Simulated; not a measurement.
# BiF3-type ThF3

Computed with an electronic-structure code (plane waves, PAW, 420 eV cutoff): LDA, scalar-relativistic, no spin polarisation, 10×10×10 k-mesh, Gaussian smearing of 0.05 eV. The datasets are the program's generated set soft_2.

```
Th F
1.0
     0.00000    2.86529    2.86529
     2.86529    0.00000    2.86529
     2.86529    2.86529    0.00000
Th F
1 3
Cartesian
  0.0000 0.0000 0.0000
  2.8653 2.8653 2.8653
  1.4326 1.4326 1.4326
  4.2979 4.2979 4.2979
```

This is a trial structure made by placing the elements on a prototype's sites, so it needn't be the stable form.

The cell is relaxed to zero pressure at this level.

The cell has space group Fm-3m (read at 0.01 Å). In it the stress is 0.00, 0.00, 0.00, 0.00, 0.00, 0.00 GPa and the largest force component 0.000 eV/Å. Each change below starts from this cell, without further relaxation. Stress is in GPa, positive in compression, in the order xx, yy, zz, yz, xz, xy; energies are counted from the cell above and are free energies with the smearing's entropy, which match forces and stress in a metal.

Question: One atom was moved along a Cartesian axis, and these forces appeared. Which atom, and about how far?
```tsv
atom	Fx (eV/Å)	Fy	Fz
Th1	0.000	0.000	0.680
F2	0.000	0.000	0.592
F3	0.000	0.000	0.006
F4	0.000	0.000	-1.279
```

Answer: Atom 4 (F) is moved by 0.20 Å along z; the energy changes by 136.2 meV per cell.

Question: What stress follows from an engineering strain of 2 % in yy, atoms carried along?

Answer: -3.88, -1.60, -3.88, 0.00, 0.00, 0.00 GPa; the energy changes by 4.7 meV per cell.
The stress across the strain changes more than along it (C12 over C11 with clamped atoms), which a stable cubic crystal can't show: the cell is unstable or the mesh too coarse.
The change of the stress over the strain gives a clamped-atom stiffness of about 80 GPa for this component, a secant value that lies under the elastic constant in tension and over it in compression, by several per cent for each per cent of strain.
In a harmonic crystal the energy would rise by V(½Cε² − σ₀ε), with σ₀ the stress of the unstrained cell, = 4.7 meV, which matches.

These numbers lack spin–orbit coupling. The cell is a metal with an odd number of electrons, and spin polarisation wasn't tried.

Cost: 3 timed runs behind this (LDA single point; inputs of 4 atoms) needed 3.2 to 12 s of wall time each, on 4 threads (processor not recorded). Launch command: `dft run input.yaml --threads 4 --pin off --max-ram 4096MiB --backend cpu --events-out ev --progress --plain --runs-dir out`. The program was a development build.
